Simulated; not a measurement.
All numbers below come from DFT PBE, scalar-relativistic, plane waves, PAW. Several structures of BiO₄ from a search were relaxed, and the powder pattern of one of them was computed from 10° to 70° in 2θ (λ = 1.5406 Å).

Cu Kα1 powder pattern (kinematic, no thermal factors).
```json
{"2θ (°)": "14.08", "relative intensity": "100"}
{"2θ (°)": "25.15", "relative intensity": "26"}
{"2θ (°)": "28.38", "relative intensity": "8"}
{"2θ (°)": "28.93", "relative intensity": "57"}
{"2θ (°)": "35.86", "relative intensity": "22"}
{"2θ (°)": "38.27", "relative intensity": "43"}
{"2θ (°)": "38.70", "relative intensity": "31"}
{"2θ (°)": "42.86", "relative intensity": "1"}
{"2θ (°)": "43.14", "relative intensity": "4"}
{"2θ (°)": "46.35", "relative intensity": "15"}
{"2θ (°)": "50.59", "relative intensity": "18"}
{"2θ (°)": "51.62", "relative intensity": "7"}
{"2θ (°)": "53.78", "relative intensity": "12"}
{"2θ (°)": "57.31", "relative intensity": "9"}
{"2θ (°)": "58.26", "relative intensity": "10"}
{"2θ (°)": "58.71", "relative intensity": "3"}
{"2θ (°)": "59.95", "relative intensity": "8"}
{"2θ (°)": "60.26", "relative intensity": "17"}
{"2θ (°)": "64.88", "relative intensity": "6"}
{"2θ (°)": "66.05", "relative intensity": "12"}
{"2θ (°)": "69.48", "relative intensity": "5"}
```

Problem. Which structure gives it?
A.

```
Bi O
1.0
     5.00403    0.00000    0.00000
     0.00000    5.00403    0.00000
     0.00000    0.00000    6.28529
Bi O
2 8
Direct
  0.50000 0.50000 0.00000
  0.00000 0.00000 0.00000
  0.59817 0.90183 0.21123
  0.90183 0.40183 0.21123
  0.09817 0.40183 0.78877
  0.90183 0.59817 0.78877
  0.59817 0.09817 0.78877
  0.40183 0.90183 0.78877
  0.40183 0.09817 0.21123
  0.09817 0.59817 0.21123
```

B.

```
Bi O
1.0
     4.21369    0.00000    0.00000
     0.00000    4.21369    0.00000
     0.00000    0.00000    3.95695
Bi O
1 4
Direct
  0.50000 0.50000 0.00000
  0.50000 0.00000 0.32542
  0.00000 0.50000 0.67458
  0.50000 0.00000 0.67458
  0.00000 0.50000 0.32542
```

C.

```
Bi O
1.0
     3.53555    0.00000    0.00000
    -1.76778    3.06188    0.00000
     0.00000    0.00000    9.85388
Bi O
1 4
Direct
  0.00000 0.00000 0.00000
  0.00000 0.00000 0.43822
  0.00000 0.00000 0.56178
  0.66667 0.33333 0.89730
  0.33333 0.66667 0.10270
```

Solution. A. Its strongest line, at 2θ = 14.08°, has d = λ/(2 sin θ) = 6.285 Å and is the (0 0 1) reflection of the conventional P4/nbm cell with a = 5.004 Å, c = 6.285 Å. The others have their strongest lines at 21.1° (P4/mmm); 34.5° (P-3m1). In energy it is the lowest of those shown.

These are computed cells and needn't be stable.

Timing: 3 of the runs behind this (PBE cell relaxation; inputs of 5 to 10 atoms) took 9.8 s to 3.6 min of wall time each, on one thread of Intel Xeon 6975P-C (Granite Rapids). Launch command: `dft run input.yaml --threads 1 --pin off --max-ram 2560MiB --backend cpu --events-out ev --progress --plain --runs-dir out`. The hosts were shared, so the times are rough. The program was a development build.
